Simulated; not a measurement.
input.yaml

```yaml
crystal:
  lattice:
    - [2.5477401836, 0.0, 0.0]
    - [-1.2738700918, 2.2064077212, 0.0]
    - [0.0, 0.0, 8.9517366428]
  atoms:
    - { symbol: Cr, position: [0.0, 0.0, 0.0] }
    - { symbol: Cr, position: [1.0, 1.0, 0.5] }
    - { symbol: Cr, position: [0.3333333333, 0.6666666667, 0.25] }
    - { symbol: Cr, position: [0.6666666667, 0.3333333333, 0.75] }
hamiltonian:
  xc: revpbe
  pseudopotentials:
    kind: paw
    paw:
      Cr: "pseudopotentials/Cr.paw"
basis:
  ecutwfc: 420
  fft_grid_basis: typed
kpoints:
  mp_grid: { grid: [16, 16, 4], shift: [0, 0, 0] }
magnetization:
  spin_polarized: false
scf:
  occupations: { method: fermi_dirac, width: 0.1 }
  lower_state_search: "off"
output:
  stress: true
```

Terminal output

```
Engine: dft, aarch64-unknown-linux-gnu
Pseudopotentials: kind: paw
Pseudopotential: Cr, paw, valence charge 14, recommended cutoff 420 eV (normal) 
Functional definition: revPBE
  parameter kappa = 1.245
  parameter beta = 0.06672455060314922
  exchange = pbe_x(kappa = kappa, mu = beta*pi^2/3)
  correlation = pbe_c(beta = beta)
Crystal: 4 atoms, lattice volume = 50.321 Å³
Basis set: ecut = 420 eV, 1019 PW (Γ)
Bands: 34, of which v1, the nominal top of the filled ones, is band 28 counted from 1 (27 counted from 0)
Symmetry: 24 space group operations
Space group: P63/mmc (ITA 194), of the structure as read, at distance tolerance 3.7e-5 Å
k-points: 90 of 1024
Non-local potential: Cr, projectors of the file, l = 0: 3, l = 1: 2, l = 2: 3, l = 3: 1
PAW form: soft (Blöchl's): semilocal exchange-correlation on the pseudo side does not see the compensation charge
PAW frozen core: Cr, regenerated for the run's functional, and the local potential with it (the file was generated under x = pbe(κ = 0.804, μ = 0.2195149727645171), c = pbe(β = 0.06672455060314922))
PAW one-centre angular grid: Cr, 590 points (default); XC on 64 Gauss nodes
Initial density: superposition of atomic densities (neutral atoms: chi_scale 0, normalization atom), corrected by the library's trained network
Initial wavefunctions: pseudopotential atomic-orbital guess
Functional: x = revpbe(κ = 1.245, μ = 0.2195149727645171), c = pbe(β = 0.06672455060314922)
SCF iter   1: F=—  HF=-13522.261374 eV  |F-HF|=—  |Δ(HF+E_count)|=         —  Δρ=7.69e-3  dr2=2.28e-2  ethr=1.77e-3  ⟨swp⟩=4.5  Hψ=19332  notcnv=0
automatic band count: the SCF goes on with 40 bands, as 34 were too few: the levels above may hold too much charge
SCF iter   2: F=—  HF=-13522.258505 eV  |F-HF|=—  |Δ(HF+E_count)|=   2.87e-3  Δρ=3.63e-3  dr2=5.61e-3  ethr=4.07e-5  ⟨swp⟩=1.0  Hψ=4320  notcnv=0
SCF iter   3: F=—  HF=-13522.257581 eV  |F-HF|=—  |Δ(HF+E_count)|=   9.24e-4  Δρ=5.16e-4  dr2=8.68e-5  ethr=1.00e-5  ⟨swp⟩=2.0  Hψ=4553  notcnv=0
SCF iter   4: F=—  HF=-13522.257568 eV  |F-HF|=—  |Δ(HF+E_count)|=   1.27e-5  Δρ=1.63e-4  dr2=1.34e-5  ethr=1.55e-7  ⟨swp⟩=2.3  Hψ=5310  notcnv=0
SCF iter   5: F=—  HF=-13522.257564 eV  |F-HF|=—  |Δ(HF+E_count)|=   4.39e-6  Δρ=5.00e-5  dr2=9.70e-7  ethr=2.40e-8  ⟨swp⟩=2.5  Hψ=5912  notcnv=0
SCF iter   6: F=-13522.257564 eV  HF=-13522.257564 eV  |F-HF|=3.83e-8  |Δ(HF+E_count)|=   1.72e-7  Δρ=1.29e-5  dr2=5.36e-8  ethr=1.79e-10  ⟨swp⟩=4.0  Hψ=10365  notcnv=0
SCF 1 converged in 6 iterations: F = -13522.257564 eV  dr2 = 5.36e-8
SCF converged after 6 iterations
Free energy (F): -13522.257564 eV
Harris-Foulkes:  -13522.257564 eV  (|F-HF|=3.83e-8)
Internal energy: -13522.029215 eV  (E = F + TS)
E sigma→0 (E₀):  -13522.143390 eV
Entropy (-TS):   -0.228348 eV (-57.087 meV/atom)
Fermi energy:    17.512112 eV
--- Per-component energies (eV) ---
  E_band       = -667.362818
  E_kinetic    = 1367.028845
  E_local      = -5013.389163  (includes V_loc(G=0)·N_el)
  E_nonlocal   = 311.708492
  E_hartree    = 2166.559209
  E_xc         = -558.000883
  E_vxc        = -710.898818  (∫ρ·V_xc dr)
  E_paw        = -4791.547233  (= ΣΔE_a)
  E_vpaw       = -954.945172  (= ΣTr[D̂ρ^β])
  E_aug_tail   = 0.001600  (compensation charges beyond the density's cutoff)
  E_ewald      = -7004.244385
  E_core_change = -0.145697  (= ΣΔE_core)
  E_smearing   = -0.228348  (= −TS)
  E_closure    = 0.000000  (closes the sum)
  Σ components = -13522.257564   (vs F -13522.257564, Δ=0.00e0)
--- Stress (GPa, compression-positive) ---
       -8.341769      -0.000000       0.000000
       -0.000000      -8.341769       0.000000
        0.000000       0.000000      -7.714348
  P = ⅓ Tr σ = -8.1326 GPa (-81.326 kbar)
```

The revPBE equation of state behind this (4 atoms in its input) took 7.2 s (wall time) on 2 threads of Arm Neoverse N1. The host was shared, so the time is rough. The program was a development build.
